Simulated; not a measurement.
Method: DFT PBE, scalar-relativistic, plane waves, PAW. All cells share a 420 eV cutoff and Γ-centred k meshes spaced at most about 0.3 Å⁻¹ (about 0.25 or finer for metals, 2π included). No spin polarisation.

Temperature and zero-point effects are left out.

Compare these two cells of Ti2NbB3, each relaxed at this level.

1.

Space group P4/mmm (No. 123). a = 3.000 Å, b = 3.000 Å, c = 7.375 Å, α = 90.00°, β = 90.00°, γ = 90.00°
```tsv
atom	site	symmetry	x	y	z
Ti	2h	4mm	0.5000	0.5000	0.3368
Nb	1c	4/mmm	0.5000	0.5000	0.0000
B	2g	4mm	0.0000	0.0000	0.8059
B	1b	4/mmm	0.0000	0.0000	0.5000
```

2.

Space group P-3m1 (No. 164). a = 3.226 Å, b = 3.226 Å, c = 7.881 Å, α = 90.00°, β = 90.00°, γ = 120.00°
```json
{"atom": "Ti", "site": "2d", "symmetry": "3m.", "x": "0.6667", "y": "0.3333", "z": "0.6639"}
{"atom": "Nb", "site": "1a", "symmetry": "-3m.", "x": "0.0000", "y": "0.0000", "z": "0.0000"}
{"atom": "B", "site": "2d", "symmetry": "3m.", "x": "0.6667", "y": "0.3333", "z": "0.1700"}
{"atom": "B", "site": "1b", "symmetry": "-3m.", "x": "0.0000", "y": "0.0000", "z": "0.5000"}
```

**Question.** Which form is favoured at zero pressure, and by what margin per atom?

**Answer.** Cell 2 is lower, by 0.39 eV/atom. Cell 1 has space group P4/mmm (No. 123), 11.1 Å³/atom and no gap on its mesh; cell 2 has space group P-3m1 (No. 164), 11.8 Å³/atom and no gap. Counting B atoms around Nb and Ti (those within 1.25 times the shortest such distance or 1.15 times the sum of covalent radii), cell 1 has Ti 8, Nb 8 and cell 2 has Ti 6, Nb 6. The lower one is the more open, so pressure narrows the difference. In cell 1, Ti is surrounded by 8 B at 2.37–2.44 Å, 1 Ti at 2.41 Å, 1 Nb at 2.48 Å and 4 Ti at 3.00 Å; around Nb lie 2 Ti at 2.48 Å, 8 B at 2.56 Å and 4 Nb at 3.00 Å; around B on a site of symmetry 4mm lie 1 B at 2.26 Å, 4 Ti at 2.37 Å and 4 Nb at 2.56 Å; 1 more site not described. In cell 2, Ti has 6 B at 2.27–2.28 Å, 9 Ti at 3.18–3.23 Å and 3 Nb at 3.24 Å; Nb has 6 B at 2.29 Å, 6 Nb at 3.23 Å and 6 Ti at 3.24 Å; B on a site of symmetry 3m is surrounded by 3 Ti at 2.28 Å and 3 Nb at 2.29 Å; 1 more site not described. Both come from invented guesses.

Cells relaxed within their symmetry can be saddle points.
